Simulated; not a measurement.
Input

```yaml
crystal:
  lattice:
    - [0.0, 2.4626286587, 2.4626286587]
    - [2.4626286587, 0.0, 2.4626286587]
    - [2.4626286587, 2.4626286587, 0.0]
  atoms:
    - { symbol: Co, position: [0.125, 0.125, 0.125] }
    - { symbol: Co, position: [0.875, 0.875, 0.875] }
hamiltonian:
  xc: pbe
  pseudopotentials:
    kind: paw
    paw:
      Co: "pseudopotentials/Co.paw"
basis:
  ecutwfc: 420
  fft_grid_basis: typed
kpoints:
  mp_grid: { grid: [18, 18, 18], shift: [0, 0, 0] }
magnetization:
  spin_polarized: false
scf:
  occupations: { method: fermi_dirac, width: 0.1 }
```

Output

```
Engine: dft, x86_64-unknown-linux-gnu
Pseudopotentials: kind: paw
Pseudopotential: Co, paw, valence charge 17, recommended cutoff 420 eV (normal) 
Functional definition: PBE
  parameter kappa = 0.804
  parameter beta = 0.06672455060314922
  exchange = pbe_x(kappa = kappa, mu = beta*pi^2/3)
  correlation = pbe_c(beta = beta)
Crystal: 2 atoms, lattice volume = 29.869 Å³
Basis set: ecut = 420 eV, 561 PW (Γ)
Bands: 21, of which v1, the nominal top of the filled ones, is band 17 counted from 1 (16 counted from 0)
Symmetry: 48 space group operations
Space group: Fd-3m (ITA 227), of the structure as read, at distance tolerance 3.1e-5 Å
k-points: 195 of 5832
Non-local potential: Co, projectors of the file, l = 0: 3, l = 1: 2, l = 2: 3, l = 3: 1
PAW form: soft (Blöchl's): semilocal exchange-correlation on the pseudo side does not see the compensation charge
PAW one-centre angular grid: Co, 590 points (default); XC on 64 Gauss nodes
Initial density: superposition of atomic densities (neutral atoms: chi_scale 0, normalization atom), corrected by the library's trained network
Initial wavefunctions: pseudopotential atomic-orbital guess
Functional: x = pbe(κ = 0.804, μ = 0.2195149727645171), c = pbe(β = 0.06672455060314922)
SCF iter   1: F=—  HF=-10249.657812 eV  |F-HF|=—  |Δ(HF+E_count)|=         —  Δρ=1.28e-2  dr2=3.01e-2  ethr=1.77e-3  ⟨swp⟩=5.7  Hψ=15780  notcnv=0
SCF iter   2: F=—  HF=-10249.655065 eV  |F-HF|=—  |Δ(HF+E_count)|=   2.75e-3  Δρ=3.45e-3  dr2=2.60e-3  ethr=8.85e-5  ⟨swp⟩=2.3  Hψ=7737  notcnv=0
SCF iter   3: F=—  HF=-10249.654885 eV  |F-HF|=—  |Δ(HF+E_count)|=   1.80e-4  Δρ=1.45e-3  dr2=5.31e-4  ethr=7.64e-6  ⟨swp⟩=1.0  Hψ=4105  notcnv=0
SCF iter   4: F=—  HF=-10249.654912 eV  |F-HF|=—  |Δ(HF+E_count)|=   2.77e-5  Δρ=3.27e-4  dr2=1.36e-5  ethr=1.56e-6  ⟨swp⟩=2.0  Hψ=5688  notcnv=0
SCF iter   5: F=—  HF=-10249.654920 eV  |F-HF|=—  |Δ(HF+E_count)|=   7.29e-6  Δρ=5.33e-5  dr2=8.72e-7  ethr=4.00e-8  ⟨swp⟩=2.0  Hψ=7431  notcnv=0
SCF iter   6: F=—  HF=-10249.654920 eV  |F-HF|=—  |Δ(HF+E_count)|=   2.45e-7  Δρ=2.27e-5  dr2=1.73e-7  ethr=2.94e-10  ⟨swp⟩=3.0  Hψ=9604  notcnv=0
SCF iter   7: F=-10249.654920 eV  HF=-10249.654920 eV  |F-HF|=4.74e-9  |Δ(HF+E_count)|=   1.85e-8  Δρ=5.60e-6  dr2=6.40e-9  ethr=2.94e-10  ⟨swp⟩=2.0  Hψ=8194  notcnv=0
SCF 1 converged in 7 iterations: F = -10249.654920 eV  dr2 = 6.40e-9
SCF converged after 7 iterations
Free energy (F): -10249.654920 eV
Harris-Foulkes:  -10249.654920 eV  (|F-HF|=4.74e-9)
Internal energy: -10249.513626 eV  (E = F + TS)
E sigma→0 (E₀):  -10249.584273 eV
Entropy (-TS):   -0.141294 eV (-70.647 meV/atom)
Fermi energy:    12.394585 eV
--- Per-component energies (eV) ---
  E_band       = -702.532362
  E_kinetic    = 912.265367
  E_local      = -7211.616261  (includes V_loc(G=0)·N_el)
  E_nonlocal   = 913.115263
  E_hartree    = 3040.742971
  E_xc         = -316.207388
  E_vxc        = -407.874456  (∫ρ·V_xc dr)
  E_paw        = -3036.346599  (= ΣΔE_a)
  E_vpaw       = -989.910244  (= ΣTr[D̂ρ^β])
  E_aug_tail   = 0.000160  (compensation charges beyond the density's cutoff)
  E_ewald      = -4551.467138
  E_smearing   = -0.141294  (= −TS)
  E_closure    = -0.000000  (closes the sum)
  Σ components = -10249.654920   (vs F -10249.654920, Δ=0.00e0)
```

Command:

```sh
dft run input.yaml --threads 1 --pin off --max-ram 3584MiB --backend cpu --events-out ev --progress --plain --runs-dir out
```

On 1 thread of Intel(R) Xeon(R) Platinum 8259CL CPU @ 2.50GHz (Skylake/Cascade Lake) (shared host) this took about 8.4 s of wall time and 8 s of CPU time.
